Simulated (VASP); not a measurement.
Wanted: the native input for a VASP 6.6.1 run.

```
Task                   : single point
Functional             : PBE
Potentials or basis    : VASP PAW PBE potentials, release 64 (Cr_pv, Te)
Cutoff                 : 520 eV
k mesh                 : 6 × 6 × 6
Occupations            : gaussian, width 0.05 eV
Spin                   : collinear spin, ferromagnetic start
Starting moments       : [3.0, 0.0] μB
Fixed moment           : 1 μB
Hubbard terms          : Cr d U = 5 eV
Further INCAR settings : ALGO = Fast; EDIFF = 1e-06; NBANDS = 20
```

The structure of CrTe lies in POSCAR:

```
CrTe
1.0
    0.0000000000      2.9896694500      2.9896694500
    2.9896694500      0.0000000000      2.9896694500
    2.9896694500      2.9896694500      0.0000000000
Cr Te
1 1
Direct
    0.5000000000      0.5000000000      0.5000000000
    0.0000000000      0.0000000000      0.0000000000
```

The cell comes from a database or a generator and needn't be the stable form of this composition.

These files were run (other wordings do the same):

INCAR

```
  ALGO = Fast
  EDIFF = 1E-6
  ENCUT = 520
  GGA = PE
  ISIF = 2
  ISMEAR = 0
  ISPIN = 2
  LASPH = True
  LCHARG = False
  LDAU = True
  LDAUJ = 0 0
  LDAUL = 2 -1
  LDAUPRINT = 1
  LDAUTYPE = 2
  LDAUU = 5 0
  LMAXMIX = 4
  LORBIT = 11
  LREAL = False
  LWAVE = False
  MAGMOM = 3 0
  NBANDS = 20
  NELM = 150
  NUPDOWN = 1
  PREC = Accurate
  SIGMA = 0.05
```

KPOINTS

```
k-points
0
Gamma
  6 6 6
```

Potentials or basis: VASP PAW PBE potentials, release 64 (Cr_pv, Te).

The run is started by

```console
$ cat potpaw_PBE.64/Cr_pv/POTCAR potpaw_PBE.64/Te/POTCAR > POTCAR
$ mpirun -np 1 vasp_std > vasp.out
```

Results of the run:

```yaml
Pressure: -2.4 GPa
Net_moment: 1.00 μB per cell
Site_moments: Cr +1.07; Te -0.12 μB
Valence_electrons_inside_the_program's_atomic_spheres: Cr 10.49; Te 3.38
```

Caveat: the moment is held away from its start; the total moment is fixed, so each spin has its own Fermi level; a cell with one magnetic atom can't hold antiferromagnetic order, which such compounds often take; the U is typed as a test and isn't derived for this compound.

It took 44 s on 1 thread of Intel(R) Xeon(R) Platinum 8488C (Sapphire Rapids), with other jobs on the host, peak memory 0.21 GiB.
